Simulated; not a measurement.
System: CdO (rock salt type), 2 atoms in the cell.

```
Cd O
1.0
     0.00000    2.39000    2.39000
     2.39000    0.00000    2.39000
     2.39000    2.39000    0.00000
Cd O
1 1
Direct
  0.00000 0.00000 0.00000
  0.50000 0.50000 0.50000
```

Code and potentials: all-electron LAPW. Settings: k-mesh 6×6×6 Γ-centred; Fermi–Dirac smearing of 0.02 eV; no spin polarisation.

Plain PBE gives:

* Pressure: -0.93 GPa

Q: What changes under r²SCAN?

A: The pressure drops by 5.29 GPa to -6.22 GPa.

The k-mesh is modest, so these values aren't fully converged in k.
